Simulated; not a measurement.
The calculation used DFT PBE, scalar-relativistic, plane waves, PAW. All cells share a 420 eV cutoff and Γ-centred k meshes spaced at most about 0.3 Å⁻¹ (about 0.25 or finer for metals, 2π included). No spin polarisation.

These are static total energies at zero pressure.

Two forms of BaZn3H were relaxed alike.

1.

```xyz
5
Lattice="4.5325 0.0000 0.0000 0.0000 4.5325 0.0000 0.0000 0.0000 5.3599" Properties=species:S:1:pos:R:3 pbc="T T T"
Ba    0.0000    0.0000    2.0360
Zn    2.2662    0.0000    4.6841
Zn    0.0000    2.2662    4.6841
Zn    2.2662    2.2662    3.4657
H     0.0000    0.0000    4.7718
```

2.

```xyz
5
Lattice="4.8249 0.0000 0.0000 0.0000 4.8249 0.0000 0.0000 0.0000 4.8249" Properties=species:S:1:pos:R:3 pbc="T T T"
Ba    0.0000    0.0000    0.0000
Zn    0.0000    2.4124    2.4124
Zn    2.4124    0.0000    2.4124
Zn    2.4124    2.4124    0.0000
H     2.4124    2.4124    2.4124
```

Task: Which would you expect to be lower, and how large is the difference?

Result: Cell 1 is lower, by 259 meV/atom. Cell 1 has space group P4mm (No. 99), 22.0 Å³/atom and no gap on its mesh; cell 2 has the antiperovskite type, space group Pm-3m (No. 221), 22.5 Å³/atom and no gap. The shortest distance is 2.27 Å (Zn–H) in cell 1 and 2.41 Å (Zn–H) in cell 2. Even the lower one lies +0.03 eV/atom against the reference forms of the elements (uncorrected), a margin that errors in the energy of the gaseous reference can exceed. In cell 1, Ba has 2 H at 2.62–2.74 Å, 12 Zn at 3.49–3.53 Å and 4 Ba at 4.53 Å; Zn on a site of symmetry 2mm is surrounded by 2 H at 2.27 Å, 2 Zn at 2.57 Å, 4 Zn at 3.20 Å and 4 Ba at 3.49–3.53 Å; H has 4 Zn at 2.27 Å and 2 Ba at 2.62–2.74 Å; 1 more site not described. In cell 2, around Ba lie 12 Zn at 3.41 Å; Zn has 2 H at 2.41 Å, 4 Ba at 3.41 Å and 8 Zn at 3.41 Å; around H lie 6 Zn at 2.41 Å. Both come from invented guesses.

With hydrogen, zero-point motion can shift such differences by 10 meV/atom or more. Cells relaxed within their symmetry can be saddle points.
